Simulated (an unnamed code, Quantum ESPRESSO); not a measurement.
# Charging Re(0001), 4 layers, one monolayer of S on fcc sites, part 3 of 6

Aim: potential against charge for Re(0001), 4 layers, one monolayer of S on fcc sites facing a metal electrode, and the capacitance that follows.

Quantum ESPRESSO 7.5; plane-wave DFT, PBE, GBRV ultrasoft pseudopotentials; geometry by the unnamed code with PAW datasets.

So far. Step 3 (SCF with pw.x: charge -0.0198 e): Inside the slab this potential holds the local part of the pseudopotentials, which can be repulsive at the nuclei; only its value in the vacuum has a meaning of its own. Step 3 (SCF with pw.x: charge -0.0198 e): Gauss's law asks for a slope of 180.95 q/A = -0.543 eV/Å in the gap; the run gives -0.542.

## 4. Self-consistent run: charge -0.0099 e

The charge is stepped; where the run before has converged, its density is the start.

q1.in

```
&control
  prefix = 'q1'
  outdir = './out'
  pseudo_dir = './pseudo'
  calculation = 'scf'
  tprnfor = .true.
/
&system
  ibrav = 0
  nat = 5
  ntyp = 2
  ecutwfc = 40
  ecutrho = 200
  occupations = 'smearing'
  smearing = 'mv'
  degauss = 0.02
  assume_isolated = 'esm'
  esm_bc = 'bc3'
  tot_charge = -0.0099
/
&electrons
  conv_thr = 1e-08
  mixing_beta = 0.4
  electron_maxstep = 120
  mixing_mode = 'local-TF'
  startingpot = 'file'
/
ATOMIC_SPECIES
  Re  186.2070  re_pbe_v1.2.uspp.F.UPF
  S   32.0600  s_pbe_v1.4.uspp.F.UPF
CELL_PARAMETERS angstrom
  2.75999999997399 0.00000000000000 0.00000000000000
  1.37999999998699 2.39023011442253 0.00000000000000
  0.00000000000000 0.00000000000000 24.68610000000000
ATOMIC_POSITIONS crystal
  Re  0.666666666667 0.666666666667 -0.132045654187
  Re  -0.000000000000 -0.000000000000 -0.041764078687
  Re  0.666666666667 0.666666666667 0.048762137712
  Re  -0.000000000000 -0.000000000000 0.142826492275
  S   0.333333333333 0.333333333333 0.212917075756
K_POINTS automatic
  12 12 1 0 0 0
```

On the command line:

```sh
> cp -r out/q0.save out/q1.save
> OMP_NUM_THREADS=1 mpirun -n 4 pw.x -nk 4 -in q1.in > q1.out
```

Log:

```text
[banner, memory and clock lines left out]
Program PWSCF v.7.5 starts
[...]
Message from routine setup:
[...]
number of electrons       =        66.01
     number of Kohn-Sham states=           40
     kinetic-energy cutoff     =      40.0000  Ry
     charge density cutoff     =     200.0000  Ry
[...]
number of k points=    19  Marzari-Vanderbilt smearing, width (Ry)=  0.0200
[...]
Dense  grid:    52571 G-vectors     FFT dimensions: (  24,  24, 216)
[...]
The initial density is read from file :
[...]
negative rho (up, down):  5.318E-01 0.000E+00
     Starting wfcs are   56 randomized atomic wfcs
[...]
negative rho (up, down):  5.314E-01 0.000E+00
[...]
estimated scf accuracy    <       1.45650737 Ry
[...]
negative rho (up, down):  5.315E-01 0.000E+00
[...]
estimated scf accuracy    <       0.29107108 Ry
[...]
negative rho (up, down):  5.319E-01 0.000E+00
[...]
estimated scf accuracy    <       0.01700071 Ry
[...]
negative rho (up, down):  5.320E-01 0.000E+00
[...]
estimated scf accuracy    <       0.00391876 Ry
[...]
negative rho (up, down):  5.319E-01 0.000E+00
[...]
estimated scf accuracy    <       0.01624246 Ry
[...]
negative rho (up, down):  5.317E-01 0.000E+00
[...]
estimated scf accuracy    <       0.00164550 Ry
[...]
negative rho (up, down):  5.317E-01 0.000E+00
[...]
estimated scf accuracy    <       0.00929461 Ry
[...]
negative rho (up, down):  5.317E-01 0.000E+00
[...]
estimated scf accuracy    <       0.00548995 Ry
[...]
negative rho (up, down):  5.317E-01 0.000E+00
[...]
estimated scf accuracy    <       0.00484466 Ry
[...]
negative rho (up, down):  5.316E-01 0.000E+00
[...]
estimated scf accuracy    <       0.00266334 Ry
[...]
negative rho (up, down):  5.317E-01 0.000E+00
[...]
estimated scf accuracy    <       0.00020340 Ry
[...]
negative rho (up, down):  5.317E-01 0.000E+00
[...]
estimated scf accuracy    <       0.00010904 Ry
[...]
negative rho (up, down):  5.316E-01 0.000E+00
[...]
estimated scf accuracy    <       0.00007152 Ry
[...]
negative rho (up, down):  5.317E-01 0.000E+00
[...]
estimated scf accuracy    <       0.00014411 Ry
[...]
negative rho (up, down):  5.318E-01 0.000E+00
[...]
estimated scf accuracy    <       0.00021150 Ry
[...]
negative rho (up, down):  5.318E-01 0.000E+00
[...]
estimated scf accuracy    <       0.00010849 Ry
[...]
negative rho (up, down):  5.318E-01 0.000E+00
[...]
estimated scf accuracy    <       0.00014124 Ry
[...]
negative rho (up, down):  5.319E-01 0.000E+00
[...]
estimated scf accuracy    <       0.00001115 Ry
[...]
negative rho (up, down):  5.318E-01 0.000E+00
[...]
estimated scf accuracy    <       0.00003664 Ry
[...]
negative rho (up, down):  5.319E-01 0.000E+00
[...]
estimated scf accuracy    <       0.00000070 Ry
[...]
negative rho (up, down):  5.319E-01 0.000E+00
[...]
estimated scf accuracy    <       0.00000507 Ry
[...]
negative rho (up, down):  5.319E-01 0.000E+00
[...]
estimated scf accuracy    <       0.00000074 Ry
[...]
negative rho (up, down):  5.319E-01 0.000E+00
[...]
estimated scf accuracy    <       0.00000141 Ry
[...]
negative rho (up, down):  5.319E-01 0.000E+00
[...]
estimated scf accuracy    <       0.00000009 Ry
[...]
negative rho (up, down):  5.319E-01 0.000E+00
[...]
estimated scf accuracy    <       0.00000005 Ry
[...]
negative rho (up, down):  5.319E-01 0.000E+00
[...]
estimated scf accuracy    <       0.00000002 Ry
[...]
negative rho (up, down):  5.320E-01 0.000E+00
[...]
the Fermi energy is    -2.7072 ev
!    total energy              =    -786.63383246 Ry
     estimated scf accuracy    <          8.9E-09 Ry
     smearing contrib. (-TS)   =      -0.00141656 Ry
     internal energy E=F+TS    =    -786.63241590 Ry
[...]
one-electron contribution =  -88919.61720819 Ry
     hartree contribution      =   44441.66817027 Ry
     xc contribution           =    -218.83707576 Ry
     ewald contribution        =   43910.15369778 Ry
     convergence has been achieved in  27 iterations
     negative rho (up, down):  5.320E-01 0.000E+00
[...]
Total force =     0.034508     Total SCF correction =     0.000456
[...]
```

Hardware: 4 MPI ranks of Arm Neoverse V1, shared host.

Read from the output:

```
Fermi energy                                                   : -2.707 eV
vacuum line at the lower end of the cell, over the Fermi level : 5.086 eV
slope of the potential above                                   : -0.2711 eV/Å
vacuum line at the upper end of the cell, over the Fermi level : 2.707 eV
```

The electrode's potential over the Fermi level goes from 1.102 to 2.707 eV, the far face's from 5.084 to 5.086 eV.

## 5. SCF with pw.x

q2.in is the input of step 4 with these lines changed:

```diff
@@ -1,3 +1,3 @@
 &control
-  prefix = 'q1'
+  prefix = 'q2'
   outdir = './out'
@@ -18,3 +18,3 @@
   esm_bc = 'bc3'
-  tot_charge = -0.0099
+  tot_charge = 0.0
 /
```

On the command line:

```sh
> cp -r out/q1.save out/q2.save
> OMP_NUM_THREADS=1 mpirun -n 4 pw.x -nk 4 -in q2.in > q2.out
```

Log:

```text
[banner, memory and clock lines left out]
Program PWSCF v.7.5 starts
[...]
Message from routine setup:
[...]
number of electrons       =        66.00
     number of Kohn-Sham states=           40
     kinetic-energy cutoff     =      40.0000  Ry
     charge density cutoff     =     200.0000  Ry
[...]
number of k points=    19  Marzari-Vanderbilt smearing, width (Ry)=  0.0200
[...]
Dense  grid:    52571 G-vectors     FFT dimensions: (  24,  24, 216)
[...]
The initial density is read from file :
[...]
negative rho (up, down):  5.319E-01 0.000E+00
     Starting wfcs are   56 randomized atomic wfcs
[...]
negative rho (up, down):  5.314E-01 0.000E+00
[...]
estimated scf accuracy    <       1.45297368 Ry
[...]
negative rho (up, down):  5.315E-01 0.000E+00
[...]
estimated scf accuracy    <       0.29305187 Ry
[...]
negative rho (up, down):  5.320E-01 0.000E+00
[...]
estimated scf accuracy    <       0.01648607 Ry
[...]
negative rho (up, down):  5.320E-01 0.000E+00
[...]
estimated scf accuracy    <       0.00406512 Ry
[...]
negative rho (up, down):  5.319E-01 0.000E+00
[...]
estimated scf accuracy    <       0.01628061 Ry
[...]
negative rho (up, down):  5.317E-01 0.000E+00
[...]
estimated scf accuracy    <       0.00178454 Ry
[...]
negative rho (up, down):  5.318E-01 0.000E+00
[...]
estimated scf accuracy    <       0.00881715 Ry
[...]
negative rho (up, down):  5.317E-01 0.000E+00
[...]
estimated scf accuracy    <       0.00509773 Ry
[...]
negative rho (up, down):  5.317E-01 0.000E+00
[...]
estimated scf accuracy    <       0.00433046 Ry
[...]
negative rho (up, down):  5.316E-01 0.000E+00
[...]
estimated scf accuracy    <       0.00285104 Ry
[...]
negative rho (up, down):  5.317E-01 0.000E+00
[...]
estimated scf accuracy    <       0.00039118 Ry
[...]
negative rho (up, down):  5.317E-01 0.000E+00
[...]
estimated scf accuracy    <       0.00015862 Ry
[...]
negative rho (up, down):  5.317E-01 0.000E+00
[...]
estimated scf accuracy    <       0.00007120 Ry
[...]
negative rho (up, down):  5.318E-01 0.000E+00
[...]
estimated scf accuracy    <       0.00001387 Ry
[...]
negative rho (up, down):  5.318E-01 0.000E+00
[...]
estimated scf accuracy    <       0.00014598 Ry
[...]
negative rho (up, down):  5.318E-01 0.000E+00
[...]
estimated scf accuracy    <       0.00005528 Ry
[...]
negative rho (up, down):  5.319E-01 0.000E+00
[...]
estimated scf accuracy    <       0.00001184 Ry
[...]
negative rho (up, down):  5.319E-01 0.000E+00
[...]
estimated scf accuracy    <       0.00000112 Ry
[...]
negative rho (up, down):  5.319E-01 0.000E+00
[...]
estimated scf accuracy    <       0.00000256 Ry
[...]
negative rho (up, down):  5.320E-01 0.000E+00
[...]
estimated scf accuracy    <       0.00000108 Ry
[...]
negative rho (up, down):  5.320E-01 0.000E+00
[...]
estimated scf accuracy    <       0.00000006 Ry
[...]
negative rho (up, down):  5.320E-01 0.000E+00
[...]
estimated scf accuracy    <       0.00000058 Ry
[...]
negative rho (up, down):  5.320E-01 0.000E+00
[...]
estimated scf accuracy    <       0.00000005 Ry
[...]
negative rho (up, down):  5.320E-01 0.000E+00
[...]
estimated scf accuracy    <       0.00000003 Ry
[...]
negative rho (up, down):  5.320E-01 0.000E+00
[...]
the Fermi energy is    -4.3199 ev
!    total energy              =    -786.63127557 Ry
     estimated scf accuracy    <          9.1E-10 Ry
     smearing contrib. (-TS)   =      -0.00142955 Ry
     internal energy E=F+TS    =    -786.62984603 Ry
[...]
one-electron contribution =  -88911.78033135 Ry
     hartree contribution      =   44433.82790253 Ry
     xc contribution           =    -218.83111498 Ry
     ewald contribution        =   43910.15369778 Ry
     convergence has been achieved in  25 iterations
     negative rho (up, down):  5.320E-01 0.000E+00
[...]
Total force =     0.034376     Total SCF correction =     0.000125
[...]
```

Numbers from this step:

| Property | Result |
| --- | --- |
| Fermi energy | -4.320 eV |
| vacuum line at the lower end of the cell, over the Fermi level | 5.082 eV |
| slope of the potential above | 1.11e-4 eV/Å |
| vacuum line at the upper end of the cell, over the Fermi level | 4.320 eV |

The run needed 25 iterations to bring the estimated error under 1e-08 Ry.

The electrode's potential over the Fermi level goes from 2.707 to 4.320 eV, the far face's from 5.086 to 5.082 eV.

## 6. SCF with pw.x: charge 0.0099 e

q3.in is the input of step 5 with these lines changed:

```diff
@@ -1,3 +1,3 @@
 &control
-  prefix = 'q2'
+  prefix = 'q3'
   outdir = './out'
@@ -18,3 +18,3 @@
   esm_bc = 'bc3'
-  tot_charge = 0.0
+  tot_charge = 0.0099
 /
```

On the command line:

```sh
> cp -r out/q2.save out/q3.save
> OMP_NUM_THREADS=1 mpirun -n 4 pw.x -nk 4 -in q3.in > q3.out
```

Log:

```text
[banner, memory and clock lines left out]
Program PWSCF v.7.5 starts
[...]
Message from routine setup:
[...]
number of electrons       =        65.99
     number of Kohn-Sham states=           40
     kinetic-energy cutoff     =      40.0000  Ry
     charge density cutoff     =     200.0000  Ry
[...]
number of k points=    19  Marzari-Vanderbilt smearing, width (Ry)=  0.0200
[...]
Dense  grid:    52571 G-vectors     FFT dimensions: (  24,  24, 216)
[...]
The initial density is read from file :
[...]
negative rho (up, down):  5.319E-01 0.000E+00
     Starting wfcs are   56 randomized atomic wfcs
[...]
negative rho (up, down):  5.314E-01 0.000E+00
[...]
estimated scf accuracy    <       1.44357496 Ry
[...]
negative rho (up, down):  5.315E-01 0.000E+00
[...]
estimated scf accuracy    <       0.29400376 Ry
[...]
negative rho (up, down):  5.320E-01 0.000E+00
[...]
estimated scf accuracy    <       0.01630019 Ry
[...]
negative rho (up, down):  5.321E-01 0.000E+00
[...]
estimated scf accuracy    <       0.00369814 Ry
[...]
negative rho (up, down):  5.319E-01 0.000E+00
[...]
estimated scf accuracy    <       0.01529360 Ry
[...]
negative rho (up, down):  5.317E-01 0.000E+00
[...]
estimated scf accuracy    <       0.00084999 Ry
[...]
negative rho (up, down):  5.318E-01 0.000E+00
[...]
estimated scf accuracy    <       0.00930015 Ry
[...]
negative rho (up, down):  5.318E-01 0.000E+00
[...]
estimated scf accuracy    <       0.00499789 Ry
[...]
negative rho (up, down):  5.317E-01 0.000E+00
[...]
estimated scf accuracy    <       0.00435089 Ry
[...]
negative rho (up, down):  5.317E-01 0.000E+00
[...]
estimated scf accuracy    <       0.00286442 Ry
[...]
negative rho (up, down):  5.317E-01 0.000E+00
[...]
estimated scf accuracy    <       0.00019986 Ry
[...]
negative rho (up, down):  5.317E-01 0.000E+00
[...]
estimated scf accuracy    <       0.00002701 Ry
[...]
negative rho (up, down):  5.318E-01 0.000E+00
[...]
estimated scf accuracy    <       0.00011998 Ry
[...]
negative rho (up, down):  5.318E-01 0.000E+00
[...]
estimated scf accuracy    <       0.00020832 Ry
[...]
negative rho (up, down):  5.319E-01 0.000E+00
[...]
estimated scf accuracy    <       0.00008308 Ry
[...]
negative rho (up, down):  5.319E-01 0.000E+00
[...]
estimated scf accuracy    <       0.00000558 Ry
[...]
negative rho (up, down):  5.319E-01 0.000E+00
[...]
estimated scf accuracy    <       0.00000359 Ry
[...]
negative rho (up, down):  5.320E-01 0.000E+00
[...]
estimated scf accuracy    <       0.00000143 Ry
[...]
negative rho (up, down):  5.320E-01 0.000E+00
[...]
estimated scf accuracy    <       0.00000494 Ry
[...]
negative rho (up, down):  5.320E-01 0.000E+00
[...]
estimated scf accuracy    <       0.00000759 Ry
[...]
negative rho (up, down):  5.320E-01 0.000E+00
[...]
estimated scf accuracy    <       0.00000070 Ry
[...]
negative rho (up, down):  5.320E-01 0.000E+00
[...]
estimated scf accuracy    <       0.00000019 Ry
[...]
negative rho (up, down):  5.320E-01 0.000E+00
[...]
estimated scf accuracy    <       0.00000005 Ry
[...]
negative rho (up, down):  5.320E-01 0.000E+00
[...]
estimated scf accuracy    <       0.00000002 Ry
[...]
negative rho (up, down):  5.320E-01 0.000E+00
[...]
estimated scf accuracy    <       0.00000006 Ry
[...]
negative rho (up, down):  5.320E-01 0.000E+00
[...]
the Fermi energy is    -5.9426 ev
!    total energy              =    -786.62754231 Ry
     estimated scf accuracy    <          9.2E-09 Ry
     smearing contrib. (-TS)   =      -0.00144057 Ry
     internal energy E=F+TS    =    -786.62610175 Ry
[...]
one-electron contribution =  -88903.91677153 Ry
     hartree contribution      =   44425.96203588 Ry
     xc contribution           =    -218.82506387 Ry
     ewald contribution        =   43910.15369778 Ry
     convergence has been achieved in  26 iterations
     negative rho (up, down):  5.320E-01 0.000E+00
[...]
Total force =     0.034048     Total SCF correction =     0.000788
[...]
```

Numbers from this step:

* Fermi energy: -5.943 eV
* slope of the potential above: 0.2713 eV/Å
* vacuum line at the upper end of the cell, over the Fermi level: 5.943 eV

The electrode's potential over the Fermi level goes from 4.320 to 5.943 eV, the far face's from 5.082 to 5.082 eV.

## 7. Self-consistent run: charge 0.0198 e

q4.in is the input of step 6 with these lines changed:

```diff
@@ -1,3 +1,3 @@
 &control
-  prefix = 'q3'
+  prefix = 'q4'
   outdir = './out'
@@ -18,3 +18,3 @@
   esm_bc = 'bc3'
-  tot_charge = 0.0099
+  tot_charge = 0.0198
 /
```

On the command line:

```sh
> cp -r out/q3.save out/q4.save
> OMP_NUM_THREADS=1 mpirun -n 4 pw.x -nk 4 -in q4.in > q4.out
```

Log:

```text
[banner, memory and clock lines left out]
Program PWSCF v.7.5 starts
[...]
Message from routine setup:
[...]
number of electrons       =        65.98
     number of Kohn-Sham states=           40
     kinetic-energy cutoff     =      40.0000  Ry
     charge density cutoff     =     200.0000  Ry
[...]
number of k points=    19  Marzari-Vanderbilt smearing, width (Ry)=  0.0200
[...]
Dense  grid:    52571 G-vectors     FFT dimensions: (  24,  24, 216)
[...]
The initial density is read from file :
[...]
negative rho (up, down):  5.319E-01 0.000E+00
     Starting wfcs are   56 randomized atomic wfcs
[...]
negative rho (up, down):  5.315E-01 0.000E+00
[...]
estimated scf accuracy    <       1.43994323 Ry
[...]
negative rho (up, down):  5.315E-01 0.000E+00
[...]
estimated scf accuracy    <       0.29470576 Ry
[...]
negative rho (up, down):  5.320E-01 0.000E+00
[...]
estimated scf accuracy    <       0.01597493 Ry
[...]
negative rho (up, down):  5.321E-01 0.000E+00
[...]
estimated scf accuracy    <       0.00376635 Ry
[...]
negative rho (up, down):  5.319E-01 0.000E+00
[...]
estimated scf accuracy    <       0.01558719 Ry
[...]
negative rho (up, down):  5.318E-01 0.000E+00
[...]
estimated scf accuracy    <       0.00072377 Ry
[...]
negative rho (up, down):  5.318E-01 0.000E+00
[...]
estimated scf accuracy    <       0.00867549 Ry
[...]
negative rho (up, down):  5.318E-01 0.000E+00
[...]
estimated scf accuracy    <       0.00466874 Ry
[...]
negative rho (up, down):  5.317E-01 0.000E+00
[...]
estimated scf accuracy    <       0.00404824 Ry
[...]
negative rho (up, down):  5.317E-01 0.000E+00
[...]
estimated scf accuracy    <       0.00242128 Ry
[...]
negative rho (up, down):  5.317E-01 0.000E+00
[...]
estimated scf accuracy    <       0.00015328 Ry
[...]
negative rho (up, down):  5.317E-01 0.000E+00
[...]
estimated scf accuracy    <       0.00002473 Ry
[...]
negative rho (up, down):  5.318E-01 0.000E+00
[...]
estimated scf accuracy    <       0.00015988 Ry
[...]
negative rho (up, down):  5.319E-01 0.000E+00
[...]
estimated scf accuracy    <       0.00020620 Ry
[...]
negative rho (up, down):  5.319E-01 0.000E+00
[...]
estimated scf accuracy    <       0.00008390 Ry
[...]
negative rho (up, down):  5.319E-01 0.000E+00
[...]
estimated scf accuracy    <       0.00001464 Ry
[...]
negative rho (up, down):  5.320E-01 0.000E+00
[...]
estimated scf accuracy    <       0.00000234 Ry
[...]
negative rho (up, down):  5.320E-01 0.000E+00
[...]
estimated scf accuracy    <       0.00000543 Ry
[...]
negative rho (up, down):  5.320E-01 0.000E+00
[...]
estimated scf accuracy    <       0.00000050 Ry
[...]
negative rho (up, down):  5.320E-01 0.000E+00
[...]
estimated scf accuracy    <       0.00000108 Ry
[...]
negative rho (up, down):  5.320E-01 0.000E+00
[...]
estimated scf accuracy    <       0.00000022 Ry
[...]
negative rho (up, down):  5.320E-01 0.000E+00
[...]
estimated scf accuracy    <       0.00000004 Ry
[...]
negative rho (up, down):  5.320E-01 0.000E+00
[...]
estimated scf accuracy    <       0.00000003 Ry
[...]
negative rho (up, down):  5.320E-01 0.000E+00
[...]
estimated scf accuracy    <       0.00000003 Ry
[...]
negative rho (up, down):  5.320E-01 0.000E+00
[...]
the Fermi energy is    -7.5726 ev
!    total energy              =    -786.62262597 Ry
     estimated scf accuracy    <          4.0E-09 Ry
     smearing contrib. (-TS)   =      -0.00144987 Ry
     internal energy E=F+TS    =    -786.62117611 Ry
[...]
one-electron contribution =  -88896.03447207 Ry
     hartree contribution      =   44418.07838082 Ry
     xc contribution           =    -218.81878264 Ry
     ewald contribution        =   43910.15369778 Ry
     convergence has been achieved in  25 iterations
     negative rho (up, down):  5.320E-01 0.000E+00
[...]
Total force =     0.034243     Total SCF correction =     0.000576
[...]
```

Numbers from this step:

* Fermi energy: -7.573 eV
* vacuum line at the lower end of the cell, over the Fermi level: 5.088 eV
* slope of the potential above: 0.5425 eV/Å
* vacuum line at the upper end of the cell, over the Fermi level: 7.572 eV

The electrode's potential over the Fermi level goes from 5.943 to 7.572 eV, the far face's from 5.082 to 5.088 eV.

(Continued in part 4 of 6.)

[Logs are printed without paths, hosts, clocks, repeated set-up lines and the standing remarks that a program may print on its own settings, such as how far it seeks lower states.]

[Hosts, paths, dates, database ids (printed as entryN), source tags and the programs' standing remarks are cut or masked in the printed files.]

[Maps of the electrostatic potential energy from the unnamed code leave out the sawtooth potential of an applied field or a dipole correction, so their vacuum need not be flat; planar profiles and work functions include it.]
